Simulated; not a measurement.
6 guesses for LaSiO and where they end

The calculation used DFT PBE, scalar-relativistic, plane waves, PAW. All cells share a 420 eV cutoff and Γ-centred k meshes spaced at most about 0.3 Å⁻¹ (about 0.25 or finer for metals, 2π included). No spin polarisation in the final relaxations.

Each guess was relaxed in cell and atoms at zero pressure, within the symmetry of its start. All energies are static (0 K, no zero-point motion). Coordination counts O atoms around La and Si (those within 1.25 times the shortest such distance or 1.15 times the sum of covalent radii, 1.27 where that leaves under three; a plus sign parts nearer from farther groups; the shortest distance is added where it exceeds 1.18 times the sum of covalent radii).

```
guess    made from  start group  V start (Å³/atom)  end group  V end (Å³/atom)  coordination at the end  gap on mesh (eV)  E over the lowest end (meV/atom)
    1  GdSiRu type       P4/nmm               18.8     P4/nmm             18.8               La 4, Si 1                 0                               246
    2   TmCoC type         Pmmm               17.0       Pmmm             18.2               La 4, Si 2                 0                               360
    3  BaAlSi type        P-6m2               22.8      P-6m2             18.1    La 6, Si 3 from 2.2 Å                 0                               986
    4  random cell       P4/mmm               22.7          ?                ?                        ?                 ?                                 ?
    5   NdClO type       P4/nmm               15.5     P4/nmm             20.8  La 4, Si 4+4 from 4.2 Å                 0                                 0
    6  BaInGe type         P3m1               22.0       P3m1             18.3  La 3+3, Si 3 from 2.2 Å                 0                               986
```

Guess 4 as it starts:

Space group P4/mmm (No. 123). a = 4.369 Å, b = 4.369 Å, c = 3.563 Å, α = 90.00°, β = 90.00°, γ = 90.00°
```csv
atom,site,symmetry,x,y,z
La,1c,4/mmm,0.5000,0.5000,0.0000
Si,1a,4/mmm,0.0000,0.0000,0.0000
O,1b,4/mmm,0.0000,0.0000,0.5000
```

**Question.** Fill in the missing row: what does this guess relax into, and where does it rank?

**Answer.** It ends in space group P4/mmm (No. 123), with a = 4.204 Å, c = 3.771 Å, 22.2 Å³/atom and no gap. It lies 1.27 eV/atom over the lowest end, above guess 3 and so the highest of the set. The shortest distance is 1.89 Å (Si–O) in this end and 2.34 Å (La–O) in the lowest (guess 5).

```yaml
crystal:
  lattice:
    - [4.20410, 0.00000, 0.00000]
    - [0.00000, 4.20410, 0.00000]
    - [0.00000, 0.00000, 3.77058]
  atoms:
    - { symbol: La, position: [0.50000, 0.50000, 0.00000] }
    - { symbol: Si, position: [0.00000, 0.00000, 0.00000] }
    - { symbol: O, position: [0.00000, 0.00000, 0.50000] }
```

Energies over the elements count from the elements' standard structures at the same level (O₂ as a molecule), with no fitted energy shifts.

**Question.** Is the lowest end bound against the elements?

**Answer.** Yes: its formation energy is −1.87 eV/atom. A negative formation energy is needed for stability but isn't enough: competing phases decide.

The k mesh leaves some 4 meV/atom of noise in the energy of each metallic cell. In Pmmm, P3m1, P-6m2, P4/mmm an odd number of electrons in the primitive cell allows no gap without spin; a larger cell or a magnetic state could open one. A magnetic state wasn't ruled out in cells without spin, among them Pmmm, P3m1, P-6m2, P4/mmm. Cells relaxed within their symmetry can be saddle points. A lower structure may well exist outside this small set. Some candidate types were left out of the draw beforehand, so a known form may be missing.

Timing: 6 of the runs behind this (PBE cell relaxation; inputs of 3 to 6 atoms) took 2.4 to 6.4 min of wall time each (median 3.7 min), on one thread of Intel Xeon at 2.5 GHz (Skylake/Cascade Lake). Launch command: `dft run input.yaml --threads 1 --pin off --max-ram 2560MiB --backend cpu --events-out ev --progress --plain --runs-dir out`. The hosts were shared, and the program was a development build.
